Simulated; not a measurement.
**Calculated quadrupolar parameters for Mo3S4 under strain**

The cell is a structure deposited in the COD, relaxed with PBE at fixed cell and then changed (z stretched by 2 %, ions relaxed).

```
CELL_PARAMETERS angstrom
4.60000 2.65581 3.69920
-4.60000 2.65581 3.69920
0.00000 -5.31162 3.69920
ATOMIC_POSITIONS crystal
Mo 0.21341 0.40570 0.55322
Mo 0.55322 0.21341 0.40570
Mo 0.40570 0.55322 0.21341
Mo 0.78659 0.59430 0.44678
Mo 0.44678 0.78659 0.59430
Mo 0.59430 0.44678 0.78659
S 0.22466 0.22466 0.22466
S 0.77534 0.77534 0.77534
S 0.39073 0.13053 0.73545
S 0.73545 0.39073 0.13053
S 0.13053 0.73545 0.39073
S 0.60927 0.86947 0.26455
S 0.26455 0.60927 0.86947
S 0.86947 0.26455 0.60927
```

Sites (sets of like atoms) are named by element and the number of their first atom in this list.

Computed with an electronic-structure code: DFT, PBE, plane waves and PAW, scalar-relativistic, 420 eV cutoff, Γ-centred 6×6×6 k-points, Fermi–Dirac smearing 0.05 eV.

V_zz is the principal component of the electric field gradient with the largest magnitude, η = (V_xx − V_yy)/V_zz and C_Q = eQV_zz/h.

⁹⁷Mo: I = 5/2, Q = 255.0 mb; ³³S: I = 3/2, Q = -69.40 mb. Nuclear quadrupole moments: year-2017 set (Pyykkö).

| site | atoms (order as listed) | first shell | V_xx, V_yy, V_zz (10²¹ V/m²) | η | C_Q (MHz) |
| --- | --- | --- | --- | --- | --- |
| Mo | 1, 2, 3, 4, 5, 6 | 5 S at 2.42–2.45 Å; also 2 Mo at 2.72 Å | 0.036, 1.65, -1.69 | 0.96 | -10.4 |
| S7 | 7, 8 | 3 Mo at 2.42 Å | 0.68, 0.68, -1.35 | 0.00 | 2.27 |
| S9 | 9, 10, 11, 12, 13, 14 | 4 Mo at 2.43–2.45 Å | 0.30, 3.96, -4.26 | 0.86 | 7.15 |

An axis of threefold or higher order runs through S7, so V_zz lies along it and η is zero.

With no gap above 0.1 eV, as in a metal, the gradients can converge slowly in k. Without spin–orbit coupling (the program notes it for Mo) the gradients can shift by some per cent, and by up to a factor of two, as the program warns. Where η is near 1 the sign of V_zz means little.

The relaxation (4 steps) took 53 s of wall time (3.2 min of CPU time) and 1.3 GiB at its peak, on 4 threads of Intel Xeon Platinum 8259CL CPU @ 2.50GHz (Skylake/Cascade Lake) (x86_64; 16 cores open to the job, memory cap 8.0 GiB, no GPU), a shared host with a load of 0.7 a core.
